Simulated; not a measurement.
Level of theory: DFT PBE, scalar-relativistic, plane waves, PAW. Settings: cutoff 420 eV, Γ-centred meshes spaced at most about 0.3 Å⁻¹, and about 0.25 Å⁻¹ or finer for metals (2π included), Gaussian smearing. No spin polarisation.

Each guess is relaxed in cell and atoms at zero pressure, on a coarse mesh first where it starts far from rest and then on a converged one. The steps can't lower the symmetry of the start, but it can rise. Energies are static (0 K, no zero-point motion).

Two unrelaxed guesses for Al₂H:

Guess 1.

```cif
data_structure
_symmetry_space_group_name_H-M 'P-1'
_symmetry_Int_Tables_number 2
_cell_length_a 2.8635
_cell_length_b 5.0469
_cell_length_c 5.2485
_cell_angle_alpha 107.254
_cell_angle_beta 99.462
_cell_angle_gamma 95.886
_cell_volume 70.52
loop_
_atom_site_label
_atom_site_type_symbol
_atom_site_symmetry_multiplicity
_atom_site_Wyckoff_symbol
_atom_site_fract_x
_atom_site_fract_y
_atom_site_fract_z
_atom_site_occupancy
Al1 Al 1 a 0.00000 0.00000 0.00000 1
Al2 Al 2 i 0.43062 0.82498 0.68100 1
Al3 Al 1 e 0.50000 0.50000 0.00000 1
H1 H 1 f 0.50000 0.00000 0.50000 1
H2 H 1 c 0.00000 0.50000 0.00000 1
```

Guess 2.

```cif
data_structure
_symmetry_space_group_name_H-M 'Pnnm'
_symmetry_Int_Tables_number 58
_cell_length_a 4.4144
_cell_length_b 4.8806
_cell_length_c 2.9302
_cell_angle_alpha 90.000
_cell_angle_beta 90.000
_cell_angle_gamma 90.000
_cell_volume 63.13
loop_
_atom_site_label
_atom_site_type_symbol
_atom_site_symmetry_multiplicity
_atom_site_Wyckoff_symbol
_atom_site_fract_x
_atom_site_fract_y
_atom_site_fract_z
_atom_site_occupancy
Al1 Al 4 g 0.25295 0.65875 0.00000 1
H1 H 2 a 0.00000 0.00000 0.00000 1
```

Task: Do they relax into the same structure? If not, which is lower?

Result: No. Guess 2 ends lower, by 98 meV/atom. Guess 1: P-1 at 11.8 Å³/atom → P-1 at 14.6 Å³/atom; Guess 2: Pnnm at 10.5 Å³/atom → Pnnm (anti-CaCl2 type) at 12.0 Å³/atom. Counting H atoms around Al (those within 1.25 times the shortest such distance or 1.15 times the sum of covalent radii; the shortest distance is added where it is long for a bond; a slash parts the counts of unlike sites), the end of guess 1 has Al 1/2/6 from 2.8 Å and the end of guess 2 has Al 3. End of guess 1. Conventional cell: a = 3.370 Å, b = 5.007 Å, c = 5.640 Å, α = 107.4°, β = 103.2°, γ = 92.9°. Around Al on a site of symmetry -1 lie 6 Al at 2.79–2.94 Å and 6 H at 2.82–3.09 Å; Al on a site of symmetry 1 has 1 H at 1.74 Å, 6 Al at 2.67–2.86 Å and 1 H at 2.83 Å; around H on its first site lie 2 Al at 1.74 Å, 2 Al at 2.95 Å and 4 Al at 3.09–3.16 Å; 2 more sites not described. End of guess 2. Conventional cell: a = 4.677 Å, b = 5.288 Å, c = 2.905 Å. Al is surrounded by 3 H at 2.04–2.14 Å; H has 6 Al at 2.04–2.14 Å.

Cells without such a test can be saddle points. Shaken at random and relaxed again, the end of guess 2 falls into a cell with space group Pmmn (No. 59), 62 meV/atom lower and the lowest form computed, so it is a saddle point or a shallow minimum. Even the lowest of the cells shown lies +0.26 eV/atom against the elements. With hydrogen, zero-point motion can shift such differences by 10 meV/atom or more. Some types were kept out of the candidates beforehand, so the set may lack a known form.
